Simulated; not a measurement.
Computed with DFT PBE, scalar-relativistic, plane waves, PAW. Settings: cutoff 420 eV, Γ-centred meshes spaced at most about 0.3 Å⁻¹, and about 0.25 Å⁻¹ or finer for metals (2π included), Gaussian smearing. No spin polarisation.

Each guess is relaxed in cell and atoms at zero pressure, on a coarse mesh first where it starts far from rest and then on a converged one. The steps can't lower the symmetry of the start, but it can rise. Energies are static (0 K, no zero-point motion).

Two unrelaxed guesses for Ti₃Si₄Ni:

A. (collinear spin from parallel moments)

```
CELL_PARAMETERS angstrom
3.58489 0.00000 0.00000
0.00000 6.43259 0.00000
0.00000 0.00000 4.92749
ATOMIC_POSITIONS crystal
Ti 0.00000 0.50000 0.00000
Ti 0.50000 0.00000 0.50000
Ti 0.00000 0.00000 0.00000
Si 0.00000 0.76600 0.62500
Si 0.00000 0.23400 0.62500
Si 0.50000 0.28800 0.07800
Si 0.50000 0.71200 0.07800
Ni 0.50000 0.50000 0.50000
```

B. (collinear spin from parallel moments)

```
CELL_PARAMETERS angstrom
3.42490 1.97736 2.79642
-3.42490 1.97736 2.79642
0.00000 -3.95473 2.79642
ATOMIC_POSITIONS crystal
Ti 0.14700 0.64700 0.35300
Ti 0.35300 0.14700 0.64700
Ti 0.64700 0.35300 0.14700
Si 0.86010 0.36010 0.63990
Si 0.13990 0.13990 0.13990
Si 0.63990 0.86010 0.36010
Si 0.36010 0.63990 0.86010
Ni 0.85300 0.85300 0.85300
```

**Question.** Do they relax into the same structure? If not, which is lower?

**Answer.** No. B ends lower, by 20 meV/atom. A: Pmm2 at 14.2 Å³/atom → Pmm2 at 14.3 Å³/atom; B: R3 at 14.2 Å³/atom → R3 at 14.3 Å³/atom. Counting Si atoms around Ni and Ti (those within 1.25 times the shortest such distance or 1.15 times the sum of covalent radii, 1.27 where that leaves under three; a plus sign parts nearer from farther groups; a slash parts the counts of unlike sites), the end of A has Ti 6/8, Ni 6 and the end of B has Ti 7, Ni 1+6. The end of A holds Si–Si chains (shortest 2.54 Å); in the end of B the shortest Si–Si distance is 2.83 Å, near bonding range too. End of A. Conventional cell: a = 3.643 Å, b = 6.834 Å, c = 4.597 Å. Ti on its first site has 6 Si at 2.57–2.65 Å, 4 Ni at 2.86–3.01 Å and 2 Si at 2.88 Å; around Si on its first site lie 2 Ni at 2.38 Å, 2 Si at 2.54 Å, 4 Ti at 2.62–2.67 Å, 1 Ti at 2.88 Å and 1 Si at 3.07 Å; around Ni lie 6 Si at 2.38–2.41 Å and 4 Ti at 2.86–3.01 Å; 3 more sites not described. End of B. Conventional cell: a = 6.948 Å, c = 8.213 Å. Around Ti lie 7 Si at 2.56–2.72 Å, 4 Ti at 2.91–2.98 Å and 2 Ni at 2.96–3.11 Å; around Si on a site of symmetry 1 lie 2 Ni at 2.53–2.67 Å, 5 Ti at 2.56–2.72 Å and 6 Si at 2.83–3.20 Å; Ni is surrounded by 1 Si at 2.29 Å, 3 Si at 2.53 Å, 3 Si at 2.67 Å and 6 Ti at 2.96–3.11 Å; 1 more site not described.

Cells without such a test can be saddle points. Shaken at random and relaxed again, the end of B falls into a cell with space group P1 (No. 1), 64 meV/atom lower and the lowest form computed, so it is a saddle point or a shallow minimum. For metals, differences of a few meV/atom aren't resolved. Some candidate types were left out of the draw beforehand, so a known form may be missing.
